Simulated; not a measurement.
# SnP: the cost of one run

Program: an electronic-structure code. Level of theory: DFT PBE, scalar-relativistic, plane waves, PAW. These are calculated values, not measurements.

1 further run of the same task is left out (set aside as unsound or not needed).

## (1) The structure to begin with

The structure is tetragonal, space group I4mm (No. 107). The conventional cell has a = 3.866 Å, b = 3.866 Å, c = 6.106 Å, α = 90.00°, β = 90.00°, γ = 90.00°. Sn (site symmetry 4mm) has 5 P at 2.63 to 2.77 Å as nearest neighbours. P (site symmetry 4mm) is surrounded by 5 Sn at 2.63 to 2.77 Å.

Coordinates:

```cif
data_structure
_symmetry_space_group_name_H-M 'I4mm'
_symmetry_Int_Tables_number 107
_cell_length_a 3.8658
_cell_length_b 3.8658
_cell_length_c 6.1060
_cell_angle_alpha 90.000
_cell_angle_beta 90.000
_cell_angle_gamma 90.000
_cell_volume 91.25
loop_
_atom_site_label
_atom_site_type_symbol
_atom_site_symmetry_multiplicity
_atom_site_Wyckoff_symbol
_atom_site_fract_x
_atom_site_fract_y
_atom_site_fract_z
_atom_site_occupancy
Sn1 Sn 2 a 0.00000 0.00000 0.00177 1
P1 P 2 a 0.50000 0.50000 0.07023 1
```

It goes back to an entry of the Materials Project, which need not be the stable form.

This cell was relaxed beforehand with the same method: volume 22.81 Å³/atom, gap on the mesh none (metal).

## (2) A stricter relaxation, with the smearing for a metal

Response functions are second derivatives at a minimum, so forces and stress are first brought close to zero on the mesh and occupations that the response runs use.

Contents of input.yaml:

```yaml
crystal:
  lattice:
    - [-1.9328820944, 1.9328820944, 3.0529956307]
    - [1.9328820944, -1.9328820944, 3.0529956307]
    - [1.9328820944, 1.9328820944, -3.0529956307]
  atoms:
    - { symbol: Sn, position: [0.001769472, 0.001769472, 0.0] }
    - { symbol: P, position: [0.570231528, 0.570231528, 0.0] }
basis:
  ecutwfc: 420
kpoints:
  mp_grid: { grid: [16, 16, 16] }
hamiltonian:
  xc: pbe
scf:
  occupations: { method: fermi_dirac, width: 0.15 }
output:
  forces: true
  stress: true
  eigenvalues: true
relax:
  adjacent_minimum: "off"
  f_tol: 0.001
  max_steps: 60
  cell: { stress_tol: 0.01 }
```

The run is started by

```
> dft run input.yaml --threads 1 --pin off --max-ram 2560MiB --backend cpu --events-out ev --progress --plain --runs-dir out
```

Q: Estimate wall time and peak memory on 1 thread of an Arm CPU, shared host.

About 1.9 min, with a peak of 0.56 GiB.
